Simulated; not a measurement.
# Charge transition levels of Si started in the widest void in diamond Si

Supercell of 129 atoms (a = 15.366 Å, b = 15.366 Å, c = 15.366 Å, α = 60.00°, β = 60.00°, γ = 60.00°), the single k point (¼, ¼, ¼) without its symmetry partners, the program with PAW and plane waves, without spin–orbit coupling. Each charge state was relaxed with PBEsol; where several starts ran, each row takes the lowest. The valence top and gap of the host come from its small cell on a dense mesh, with the band extrema sought between the mesh points, lined up by the mean potential. Energies hold the monopole and alignment terms (assumed dielectric constant 11.7) and put the Fermi level at the host's valence top.

PBEsol (host gap 0.46 eV):

| charge | energy less that of q = +2 (eV) | moment (μB) | nearest atoms to the placed atom or the middle of the vacant sites (Å) |
| --- | --- | --- | --- |
| +2 | 0.000 | 0 (no spin) | Si 2.44, Si 2.45, Si 2.45, Si 2.46 |
| +1 | 0.186 | 1.0 | Si 2.42, Si 2.42, Si 2.44, Si 2.57 |
| 0 | 0.446 | 0 (no spin) | Si 2.40, Si 2.40, Si 2.40, Si 2.41 |
| −1* | 1.140 | 0.0 | Si 2.40, Si 2.40, Si 2.41, Si 2.41 |

(1) Where do the PBEsol transition levels lie? A level (q/q′) is [E(q′) − E(q)]/(q − q′).

* the charge sits partly or wholly in a band of the host, so this cell can't place a level with this state, and a match or miss with it says little.

A level within a few tenths of an eV of an edge may be shallow, or near the edge only because that functional's gap is too small. A cell of this size at one k point can't place a shallow carrier.

Each state relaxed from few starts and may have missed a lower structure; the structure can change with the charge, also beyond the atoms listed.

By PBEsol the host's top filled band at this k point lies 0.07 eV below the valence top and its lowest empty band 0.17 eV above the conduction edge. A charge in those bands shifts the levels by as much, and the point-charge term doesn't apply to it.

A level outside the gap means that one of its two charge states isn't stable for a Fermi level in the gap, in this cell.

Answers

(1) Among the charges computed, from the valence top: (+2/+1) at 0.19 eV; (+1/0) at 0.26 eV; (0/−1) at 0.69 eV (with a starred state), above the gap.

The extra silicon behaves as a donor in the calculated states, giving up two electrons in separate steps at 0.19 and 0.26 eV. This order implies a small positive effective correlation energy, but both levels lie too near a band edge to establish it or to exclude negative-U behaviour. A silicon interstitial brings four valence electrons into an already saturated bonding network. In a tetrahedral void its s-like state lies deep, while the p-like states are readily emptied, which favours the doubly positive ion.

Refilling these states probably strengthens bonding to the surrounding lattice and drives the atom off centre. The four listed contacts are indeed shorter in the neutral state than in the +2 state. The +1 state breaks a uniform contraction, as its fourth contact stretches to 2.57 Å and is at most a weak bond. This suggests a distortion coupled to the single p-like electron. The results give no support for a localised acceptor state.

Timing: 6 of the runs behind this (inputs of 2 to 129 atoms) took 2.1 to 37 s of wall time each (median 16 s), on 7 to 8 threads of Arm Neoverse V2 (where recorded), plus one NVIDIA GB200 or GB300 GPU for 5 of the runs. Among them: PBEsol relaxation (3 runs, 129 atoms), 13 to 21 s each on one NVIDIA GB200 or GB300 GPU, with 8 threads; PBEsol single point (2 runs, 2 to 128 atoms), 2.1 to 37 s each on 7 to 8 threads, plus one NVIDIA GB300 GPU for one of the runs. This isn't a like-for-like benchmark. Some machines were shared with other jobs. The program was a development build.
